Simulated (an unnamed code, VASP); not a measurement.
**One calculation of SnGe, two programs**

File INCAR:

```
PREC     = Accurate       # precision mode
ENCUT    = 520            # plane-wave cutoff, eV
EDIFF    = 1E-7           # SCF threshold, eV
ISMEAR   = 0              # smearing method
SIGMA    = 0.05           # smearing width, eV
LREAL    = False          # projectors in reciprocal space
LASPH    = True           # aspherical terms in the spheres
NELM     = 100            # most SCF steps
ALGO     = Fast           # electronic algorithm
ISIF     = 2              # what is computed and relaxed
LWAVE    = False          # write WAVECAR
LCHARG   = False          # write CHGCAR
GGA      = PE             # functional
NBANDS   = 21             # bands
```

The input KPOINTS:

```
Automatic mesh
0
Gamma
  6 6 6
```

POSCAR

```
SnGe
1.0
    3.6072911557      0.0000000000      0.0000000000
    0.0000000000      3.6072911557      0.0000000000
    0.0000000000      0.0000000000      3.6072911557
Sn Ge
1 1
Direct
    0.0000000000      0.0000000000      0.0000000000
    0.5000000000      0.5000000000      0.5000000000
```

Input for the unnamed code:

```yaml
crystal:
  lattice:
    - [3.6072911557, 0.0, 0.0]
    - [0.0, 3.6072911557, 0.0]
    - [0.0, 0.0, 3.6072911557]
  atoms:
    - { symbol: Sn, position: [0.0, 0.0, 0.0] }
    - { symbol: Ge, position: [0.5, 0.5, 0.5] }
basis:
  ecutwfc: 420
kpoints:
  mp_grid: { grid: [6, 6, 6] }
hamiltonian:
  xc: pbe
scf:
  occupations: { method: gaussian, width: 0.05 }
output:
  forces: true
  stress: true
  eigenvalues: true
```

The cell comes from a database or a generator and needn't be the stable form of this composition.

Alike in both runs: task single point; functional PBE; k mesh 6 × 6 × 6; occupations gaussian, width 0.05 eV; no spin polarisation.

|  | VASP | unnamed code |
| --- | --- | --- |
| version | VASP 6.6.1 | unnamed code |
| potentials or method | VASP PAW PBE potentials, release 64 (Sn_d, Ge_d) | scalar-relativistic, plane waves, PAW |
| plane-wave cutoff (eV) | 520 | 420 |
| valence electrons in the cell | 28 | 28 |

```tsv
	VASP	unnamed code	unnamed code less VASP
gap on the k mesh at the Fermi level (eV)	none	none	-
pressure (GPa)	-0.1	-0.1	+0.03
```

A gap of «none» marks a metal or a gap that the smearing closes. With one functional, cell and mesh, what is left measures potentials, basis and numerics.

Run times:

|  | unnamed code | VASP |
| --- | --- | --- |
| wall time | 3 s | not given |
| run on | 1 thread | 1 core |
| processor | Arm Neoverse N1 | Intel Xeon 6975P-C (Granite Rapids) |
| launch command | `dft run input.yaml --threads 1 --pin off --max-ram 1228MiB --backend cpu --events-out ev --progress --plain --runs-dir out` | `mpirun -np 1 vasp_std > vasp.out` |

Each run was timed once on a shared host, so it is rough. A time includes anything else that the run computed. The unnamed code was a development build. These times show the scale of the cost.
